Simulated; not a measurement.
All numbers below come from DFT PBE, scalar-relativistic, plane waves, PAW. All cells share a 420 eV cutoff and Γ-centred k meshes spaced about 0.3 Å⁻¹ or finer (0.25 for metals, 2π included). No spin polarisation.

These are static total energies at zero pressure.

Two forms of Cu3Te3As were relaxed alike.

A.

```yaml
crystal:
  lattice:
    - [3.86359, 0.00000, 0.00000]
    - [0.00000, 3.86359, 0.00000]
    - [0.00000, 0.00000, 10.18945]
  atoms:
    - { symbol: Cu, position: [0.00000, 0.00000, 0.73273] }
    - { symbol: Cu, position: [0.00000, 0.00000, 0.26727] }
    - { symbol: Cu, position: [0.50000, 0.50000, 0.00000] }
    - { symbol: Te, position: [0.00000, 0.00000, 0.00000] }
    - { symbol: Te, position: [0.50000, 0.50000, 0.73263] }
    - { symbol: Te, position: [0.50000, 0.50000, 0.26737] }
    - { symbol: As, position: [0.00000, 0.00000, 0.50000] }
```

B.

```yaml
crystal:
  lattice:
    - [6.23237, 0.00000, 0.00000]
    - [0.00000, 3.95093, 0.00000]
    - [-0.24908, 0.00000, 7.10411]
  atoms:
    - { symbol: Cu, position: [0.65603, 0.50000, 0.12772] }
    - { symbol: Cu, position: [0.13214, 0.00000, 0.34447] }
    - { symbol: Cu, position: [0.89174, 0.50000, 0.84840] }
    - { symbol: Te, position: [0.88101, 0.00000, 0.62352] }
    - { symbol: Te, position: [0.54420, 0.00000, 0.34047] }
    - { symbol: Te, position: [0.33805, 0.50000, 0.88550] }
    - { symbol: As, position: [0.04883, 0.50000, 0.16325] }
```

Question: Which is lower in energy, and by how much?

Answer: B is lower, by 132 meV/atom. A has space group P4/mmm (No. 123), 21.7 Å³/atom and no gap on its mesh; B has space group Pm (No. 6), 25.0 Å³/atom and no gap. Counting Cu or Te atoms around As (for each partner element, those within 1.25 times its shortest distance or 1.15 times the sum of covalent radii, where it is the nearest in units of that sum or under 1.3), A has As 2 and B has As 5. B holds Te–Te pairs (shortest 2.86 Å); in A the shortest Te–Te distance is 3.86 Å. The lower one is the more open, so pressure narrows the difference. Even the lower one lies +0.07 eV/atom against the reference forms of the elements (uncorrected), so neither is stable at this level. In A, around Cu on a site of symmetry 4mm lie 1 As at 2.37 Å and 5 Te at 2.72–2.73 Å; Te on a site of symmetry 4/mmm has 6 Cu at 2.72–2.73 Å; As has 2 Cu at 2.37 Å; 2 more sites not described. In B, Cu on its first site has 1 As at 2.45 Å, 1 Cu at 2.51 Å and 3 Te at 2.58–2.60 Å; around Te on its first site lie 3 Cu at 2.54–2.57 Å and 1 Te at 2.86 Å; around As lie 4 Cu at 2.41–2.45 Å and 1 Te at 2.72 Å; 4 more sites not described. Both come from trial cells of a structure search.

These runs have no spin–orbit coupling, which can matter for Te. Cells relaxed within their symmetry can be saddle points.

Time and hardware: of two of the runs behind this (PBE cell relaxation; inputs of 7 atoms), the shorter took 2.2 min of wall time and the longer 5.4 min, on 1 to 4 threads of Arm Neoverse V1. Launch command of the longer: `dft run input.yaml --threads 4 --pin off --max-ram 10240MiB --backend cpu --events-out ev --progress --plain --runs-dir out`. The hosts were shared with other jobs. The program was a development build.
